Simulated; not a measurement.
An input:

```yaml
crystal:
  lattice:
    - [2.6814165103, 0.0, 0.0]
    - [-1.3407082552, 2.3221748161, 0.0]
    - [0.0, 0.0, 5.030888215]
  atoms:
    - { symbol: Zn, position: [0.3333333333, 0.6666666667, 0.25] }
    - { symbol: Zn, position: [0.6666666667, 0.3333333333, 0.75] }
hamiltonian:
  xc: revpbe
  pseudopotentials:
    kind: paw
    paw:
      Zn: "pseudopotentials/Zn.paw"
basis:
  ecutwfc: 420
  fft_grid_basis: typed
kpoints:
  mp_grid: { grid: [22, 22, 10], shift: [0, 0, 0] }
magnetization:
  spin_polarized: false
scf:
  occupations: { method: fermi_dirac, width: 0.1 }
```

and its output:

```
Engine: dft, x86_64-unknown-linux-gnu
Pseudopotentials: kind: paw
Pseudopotential: Zn, paw, valence charge 12, recommended cutoff 420 eV (normal) 
Functional definition: revPBE
  parameter kappa = 1.245
  parameter beta = 0.06672455060314922
  exchange = pbe_x(kappa = kappa, mu = beta*pi^2/3)
  correlation = pbe_c(beta = beta)
Crystal: 2 atoms, lattice volume = 31.326 Å³
Basis set: ecut = 420 eV, 647 PW (Γ)
Bands: 16, of which v1, the nominal top of the filled ones, is band 12 counted from 1 (11 counted from 0)
Symmetry: 24 space group operations
Space group: P63/mmc (ITA 194), of the structure as read, at distance tolerance 3.2e-5 Å
k-points: 312 of 4840
Non-local potential: Zn, projectors of the file, l = 0: 2, l = 1: 2, l = 2: 3, l = 3: 1
PAW form: soft (Blöchl's): semilocal exchange-correlation on the pseudo side does not see the compensation charge
PAW frozen core: Zn, regenerated for the run's functional, and the local potential with it (the file was generated under x = pbe(κ = 0.804, μ = 0.2195149727645171), c = pbe(β = 0.06672455060314922))
PAW one-centre angular grid: Zn, 590 points (default); XC on 64 Gauss nodes
Initial density: superposition of atomic densities (neutral atoms: chi_scale 0, normalization atom), corrected by the library's trained network
Initial wavefunctions: pseudopotential atomic-orbital guess
Functional: x = revpbe(κ = 1.245, μ = 0.2195149727645171), c = pbe(β = 0.06672455060314922)
SCF iter   1: F=—  HF=-6645.779620 eV  |F-HF|=—  |Δ(HF+E_count)|=         —  Δρ=4.83e-3  dr2=3.27e-3  ethr=1.77e-3  ⟨swp⟩=5.0  Hψ=24748  notcnv=0
SCF iter   2: F=—  HF=-6645.778786 eV  |F-HF|=—  |Δ(HF+E_count)|=   8.34e-4  Δρ=1.55e-3  dr2=5.26e-4  ethr=1.36e-5  ⟨swp⟩=2.1  Hψ=11306  notcnv=0
SCF iter   3: F=—  HF=-6645.778404 eV  |F-HF|=—  |Δ(HF+E_count)|=   3.82e-4  Δρ=5.74e-4  dr2=6.00e-5  ethr=2.19e-6  ⟨swp⟩=2.0  Hψ=8513  notcnv=0
SCF iter   4: F=—  HF=-6645.778441 eV  |F-HF|=—  |Δ(HF+E_count)|=   3.71e-5  Δρ=2.61e-4  dr2=9.90e-6  ethr=2.50e-7  ⟨swp⟩=2.0  Hψ=8758  notcnv=0
iter 5 did not close the SCF: its close was put off for the readings that it lacked (scf_convergence_deferred on its scf_iter line)
SCF iter   5: F=-6645.778438 eV  HF=-6645.778438 eV  |F-HF|=8.79e-8  |Δ(HF+E_count)|=   3.69e-6  Δρ=2.25e-5  dr2=9.20e-8  ethr=4.13e-8  ⟨swp⟩=2.0  Hψ=8175  notcnv=0
SCF iter   6: F=-6645.778438 eV  HF=-6645.778438 eV  |F-HF|=7.09e-9  |Δ(HF+E_count)|=   5.36e-9  Δρ=6.49e-6  dr2=6.83e-9  ethr=3.83e-10  ⟨swp⟩=1.3  Hψ=15473  notcnv=0
SCF 1 converged in 6 iterations: F = -6645.778438 eV  dr2 = 6.83e-9
SCF converged after 6 iterations
Free energy (F): -6645.778438 eV
Harris-Foulkes:  -6645.778438 eV  (|F-HF|=7.09e-9)
Internal energy: -6645.764242 eV  (E = F + TS)
E sigma→0 (E₀):  -6645.771340 eV
Entropy (-TS):   -0.014196 eV (-7.098 meV/atom)
Fermi energy:    10.687228 eV
--- Per-component energies (eV) ---
  E_band       = 91.288932
  E_kinetic    = 261.060986
  E_local      = -3114.304267  (includes V_loc(G=0)·N_el)
  E_nonlocal   = 1221.309005
  E_hartree    = 1305.330705
  E_xc         = -275.447428
  E_vxc        = -103.878382  (∫ρ·V_xc dr)
  E_paw        = -3657.456503  (= ΣΔE_a)
  E_vpaw       = -783.565200  (= ΣTr[D̂ρ^β])
  E_aug_tail   = -0.000673  (compensation charges beyond the density's cutoff)
  E_ewald      = -2386.142258
  E_core_change = -0.113808  (= ΣΔE_core)
  E_smearing   = -0.014196  (= −TS)
  E_closure    = -0.000000  (closes the sum)
  Σ components = -6645.778438   (vs F -6645.778438, Δ=0.00e0)
```

Time and hardware: a run of the calculation behind this (2 atoms in its input) took 1 s on 4 threads (processor not recorded). The program was a development build.
